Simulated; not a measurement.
# Ta3N5 at a changed volume: Field gradients at the nuclei

The cell is a measured structure from the Crystallography Open Database (COD), relaxed with PBE at fixed cell and then changed (volume scaled by 0.96, ions relaxed).

```cif
data_Ta3N5
_symmetry_space_group_name_H-M 'Cmcm'
_symmetry_Int_Tables_number 63
_cell_length_a 3.8337
_cell_length_b 10.0738
_cell_length_c 10.1237
_cell_angle_alpha 90.000
_cell_angle_beta 90.000
_cell_angle_gamma 90.000
loop_
_atom_site_label
_atom_site_type_symbol
_atom_site_symmetry_multiplicity
_atom_site_Wyckoff_symbol
_atom_site_fract_x
_atom_site_fract_y
_atom_site_fract_z
Ta1 Ta 4 c 0.5000 0.6993 0.2500
Ta3 Ta 8 f 0.5000 0.6338 0.5597
N7 N 4 c 0.5000 0.2651 0.2500
N9 N 8 f 0.5000 0.5470 0.1214
N13 N 8 f 0.5000 0.8104 0.0724
```

One atom of each set is listed; the run and its k-mesh use a cell of 16 atoms with edges of 5.39, 5.39, 10.12 Å.

The numbers come from a DFT calculation (PBE, plane waves and PAW, scalar-relativistic, 420 eV cutoff, Γ-centred 8×8×3 k-points, Fermi–Dirac smearing 0.02 eV).

C_Q = eQV_zz/h, which is 24.18 MHz for Q = 1 b and V_zz = 10²¹ V/m²; η = (V_xx − V_yy)/V_zz. ν_Q = 3|C_Q|/[2I(2I − 1)].

¹⁸¹Ta: I = 7/2, Q = 3170 mb; N-14: I = 1, Q = 20.44 mb. Quadrupole moments are those of Pyykkö's year-2017 table.

```csv
site,atoms,first shell,C_Q (MHz),η,ν_Q (MHz)
Ta1,2,6 N at 2.01–2.12 Å,-720,0.09,51.4
Ta3,4,6 N at 1.93–2.23 Å,832,0.78,59.4
N7,2,4 Ta at 2.03–2.18 Å,0.387,0.01,0.580
N9,4,3 Ta at 1.93–2.03 Å,-1.24,0.76,1.86
N13,4,4 Ta at 2.00–2.23 Å,0.342,0.39,0.513
```

Without spin–orbit coupling the gradients at and beside Ta can be off by some per cent, at some sites by more. With these PAW files V_zz is typically within 2 to 3 % of all-electron values, but misses above 10 % occur on Ta. At this changed cell the PBE pressure is 17 GPa.

The relaxation (5 steps) took 38 s of wall time (2.4 min of CPU time) and 1 GiB at its peak, on 4 threads of Arm Neoverse V2 (aarch64; 8 cores open to the job, memory cap 8.0 GiB, no GPU), a shared host with a load of 0.4 a core.
